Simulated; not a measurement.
# Cutoff convergence: CdO

System: CdO (rock salt type, first atom moved by 0.06 Å along [111]), 2 atoms in the cell.

```
CELL_PARAMETERS angstrom
0.00000 2.39000 2.39000
2.39000 0.00000 2.39000
2.39000 2.39000 0.00000
ATOMIC_POSITIONS crystal
Cd 0.00725 0.00725 0.00725
O 0.50000 0.50000 0.50000
```

All numbers below come from a development build, HSE06, plane waves, PAW datasets (generated soft set 1).

Exchange singularity: Wigner-Seitz; k-mesh 4×4×4 Γ-centred; Fermi–Dirac smearing of 0.05 eV; no spin polarisation.

```json
{"cutoff (eV)": "280", "E − E(top) (meV/atom)": "360.4", "pressure at fixed basis (GPa)": "-35.05", "corrected pressure (GPa)": "-5.30", "rms force change (meV/Å)": "33.1"}
{"cutoff (eV)": "300", "E − E(top) (meV/atom)": "176.8", "pressure at fixed basis (GPa)": "-21.04", "corrected pressure (GPa)": "-6.13", "rms force change (meV/Å)": "0.7"}
{"cutoff (eV)": "320", "E − E(top) (meV/atom)": "85.8", "pressure at fixed basis (GPa)": "-13.44", "corrected pressure (GPa)": "-5.94", "rms force change (meV/Å)": "5.0"}
{"cutoff (eV)": "340", "E − E(top) (meV/atom)": "42.5", "pressure at fixed basis (GPa)": "-9.61", "corrected pressure (GPa)": "-5.82", "rms force change (meV/Å)": "0.7"}
{"cutoff (eV)": "380", "E − E(top) (meV/atom)": "11.9", "pressure at fixed basis (GPa)": "-6.82", "corrected pressure (GPa)": "-5.85", "rms force change (meV/Å)": "1.4"}
{"cutoff (eV)": "420", "E − E(top) (meV/atom)": "4.3", "pressure at fixed basis (GPa)": "-6.19", "corrected pressure (GPa)": "-5.86", "rms force change (meV/Å)": "0.5"}
{"cutoff (eV)": "480", "E − E(top) (meV/atom)": "1.3", "pressure at fixed basis (GPa)": "-5.98", "corrected pressure (GPa)": "-5.88", "rms force change (meV/Å)": "0.2"}
{"cutoff (eV)": "560", "E − E(top) (meV/atom)": "0.0", "pressure at fixed basis (GPa)": "-5.95", "corrected pressure (GPa)": "-5.90", "rms force change (meV/Å)": "0.0"}
```

Against the 560 eV run, no lower cutoff brings the total energy within 1 meV/atom. Forces lie within 10 meV/Å (rms) from 300 eV on. The pressure at a fixed basis moves by -29.10 GPa at 280 eV.

The k-mesh is coarse, so these values belong to this mesh and can lie far from the converged ones.
